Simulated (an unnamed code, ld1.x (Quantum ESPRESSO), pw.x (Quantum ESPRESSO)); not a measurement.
## tin (Sn): does the TM potential hold in the solid?

* Element: Sn (Z = 50)
* Generator: ld1.x (Quantum ESPRESSO) 7.5
* Type: norm-conserving Troullier–Martins (Kleinman–Bylander form)
* Functional: PBEsol
* Relativity: scalar-relativistic
* Frozen core: [Kr]
* Valence charge: 14
* Reference configuration: 4d10 5s2 5p1.75 (charge +0.25)
* Partial waves: 5s (bound): rc 2.00 bohr; 5p (bound): rc 2.55 bohr; 4d (bound): rc 1.50 bohr
* Local potential: all-electron potential smoothed inside 1.55 bohr (lloc = -1)
* Core correction: a·sin(br)/r model core inside 0.80 bohr

Atomic tests: cutoffs needed: 90 Ry and 140 Ry (the cutoffs (Ry, on a coarse ladder) from which the occupation-weighted sum of valence levels, in a spherical-Bessel basis at the reference potential, stays within 10 and 1 mRy of its value at 400 Ry); ghost test: ghost state, extra bound levels that the all-electron valence spectrum of the same l lacks: s at -73.3 eV; a true bound ghost makes a file unfit for plane-wave use (spherical-Bessel basis up to 400 Ry, 20 bohr box); largest excitation error: -84 meV (all-electron minus pseudo) for 4d10 5s0 5p0, out of 7 test configurations.

Crystal test: fcc Sn in pw.x 7.5, no spin, 12³ k-points, Fermi–Dirac smearing 0.01 Ry, cutoffs 170/680 Ry. The reference is all-electron LAPW (unnamed code) with the same functional, mesh and smearing; V0 and B0 come from Birch–Murnaghan fits to the pressures at five volumes. Errors are pseudo minus all-electron; Δ is the rms difference of the E(V) curves that follow from these fits, minima aligned, over ±6 % about the mean V0. Mesh and smearing are coarse, so the numbers serve the comparison and aren't converged zero-temperature values; the lattice is a test structure that the element need not adopt.

| V (Å³/atom) | P all-electron (GPa) | P pseudo (GPa) |
| --- | --- | --- |
| 25.225 | 3.04 | -12.26 |
| 25.889 | 1.34 | -11.90 |
| 26.553 | -0.13 | -11.52 |
| 27.217 | -1.40 | -11.12 |
| 27.881 | -2.50 | -10.68 |

All-electron: a0 = 4.732 Å (V0 = 26.49 Å³/atom), B0 = 55.2 GPa.

Pseudopotential: mean pressure error (GPa): -11.57. The pressure does not cross zero within the volumes sampled, so no fit is given. This is a poor potential for the solid. The pseudo pressure rises with volume over the whole range, a mechanical instability. Note: ghost state, extra bound levels that the all-electron valence spectrum of the same l lacks: s at -73.3 eV. A true bound ghost makes a file unfit for plane-wave use.

Task: At the middle volume, how do free energy and pressure move when the wave cutoff is lowered (ecutrho kept at four times it)?

Result:

| cutoff (Ry) | shift of F (meV/atom) | shift of P (GPa) |
| --- | --- | --- |
| 76 | +143.6 | -7.06 |
| 102 | +43.9 | -0.19 |
| 136 | +8.5 | -0.25 |

The run at the middle volume (72 k-points, 13 iterations) took about 2.3 min on one core of a shared host (Neoverse-V2, 96 threads, 742 GiB, load 46).
